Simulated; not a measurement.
Structure search for Zr3Ti

These are results of DFT PBE, scalar-relativistic, plane waves, PAW, not measurements. Settings: cutoff 420 eV, Γ-centred meshes spaced at most about 0.3 Å⁻¹, and about 0.25 Å⁻¹ or finer for metals (2π included), Gaussian smearing. No spin polarisation.

Energies over the elements count from the elements' standard structures at the same level, with no fitted energy shifts.

All energies are static (0 K, no zero-point motion). Larger cells and other orderings weren't all tried, so the list isn't exhaustive. The k mesh leaves some 4 meV/atom of noise in the energy of each metallic cell.

Invented guesses were relaxed alike, and ends that match in structure were merged. ΔE counts from the first row. Coordination counts all near atoms (those within 1.25 times the shortest distance at each site). The ends were matched against large subsets of the Crystallography Open Database and the Materials Project, so a missing match doesn't prove that a structure is unreported.

```
#                 reached from             type and space group  atoms  Å³/atom  coordination  ΔE (meV/atom)  gap on mesh (eV)  in databases
1  TiAl3 (D0_22) type (I4/mmm)  TiAl3 (D0_22), I4/mmm (No. 139)      4     21.7  Zr 12, Ti 12              0              0.00      no match
2    Cu3Au (L1_2) type (Pm-3m)    Cu3Au (L1_2), Pm-3m (No. 221)      4     21.8  Zr 12, Ti 12              1              0.00      no match
3            ReO3 type (Pm-3m)            ReO3, Pm-3m (No. 221)      4     31.8    Zr 2, Ti 6           1389              0.00      no match
```

The first two are tied within the noise. The first: Space group I4/mmm (No. 139), tetragonal, a = 4.421 Å, c = 8.898 Å. Around Zr on a site of symmetry 4/mmm lie 4 Ti at 3.13 Å and 8 Zr at 3.14 Å; Zr on a site of symmetry -4m2 has 8 Zr at 3.13–3.14 Å and 4 Ti at 3.14 Å; around Ti lie 12 Zr at 3.13–3.14 Å. Its energy over the elements is +0.07 eV/atom. The separate elements lie lower, so it is unstable against them. An observed structure of this formula, if there is one, may be missing.

```cif
data_structure
_symmetry_space_group_name_H-M 'P 1'
_symmetry_Int_Tables_number 1
_cell_length_a 5.4373
_cell_length_b 5.4373
_cell_length_c 5.4373
_cell_angle_alpha 132.025
_cell_angle_beta 132.025
_cell_angle_gamma 70.190
_cell_volume 86.95
loop_
_atom_site_label
_atom_site_type_symbol
_atom_site_fract_x
_atom_site_fract_y
_atom_site_fract_z
_atom_site_occupancy
Zr1 Zr 0.50000 0.50000 0.00000 1
Zr2 Zr 0.25000 0.75000 0.50000 1
Zr3 Zr 0.75000 0.25000 0.50000 1
Ti1 Ti 0.00000 0.00000 0.00000 1
```

The second: Space group Pm-3m (No. 221), cubic, a = 4.433 Å. Zr has 4 Ti at 3.13 Å and 8 Zr at 3.13 Å; around Ti lie 12 Zr at 3.13 Å. Counting all near atoms, the first and the second both have Zr 12, Ti 12. Cells relaxed within their symmetry can be saddle points.
